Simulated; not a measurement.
# Structures of K₃F: which is lowest?

Plane-wave DFT with scalar-relativistic PAW potentials, cutoff 420 eV, Γ-centred meshes chosen by cell and gap, Gaussian smearing with energies taken to zero width. Every cell was relaxed (cell and atoms) in a run of its own, within the symmetry of its start. Functional: PBE.

Relaxed structures (starts from databases or built by putting these elements on another compound's sites):
A. Pm-3m, 4 atoms in the computed cell, a = 5.619 Å; sites (symmetry × multiplicity) K 4/mm.m × 3, F m-3m × 1; start: built
B. Fm-3m, 4 atoms in the computed cell, a = 9.109 Å; sites (symmetry × multiplicity) K -43m × 8 + m-3m × 4, F m-3m × 4; start: built

**Question.** Rank them by energy. Could pressure change the order?

**Answer.**
| structure | group | E − E(lowest) (meV/atom) | V (Å³/atom) | gap on mesh (eV) |
| --- | --- | --- | --- | --- |
| A | Pm-3m | 0.0 | 44.36 | 0.00 |
| B | Fm-3m | 529 | 47.23 | 0.00 |

A is lowest, 529 meV/atom under B. The lowest is also the densest of these, so pressure wouldn't bring one of the others in at first order. Other structures may lie lower than all of these, and vibrations aren't counted.

Spin polarisation was left out, and a magnetic state may lie lower.

Of two timed runs behind this (PBE cell relaxation; inputs of 4 atoms), the shorter took 7.8 s of wall time and the longer 9.8 s, on one thread of Intel Xeon 6975P-C (Granite Rapids). Launch command: `dft run input.yaml --threads 1 --pin off --max-ram 2560MiB --backend cpu --events-out ev --progress --plain --runs-dir out`. The hosts were shared with other jobs. The program was a development build.
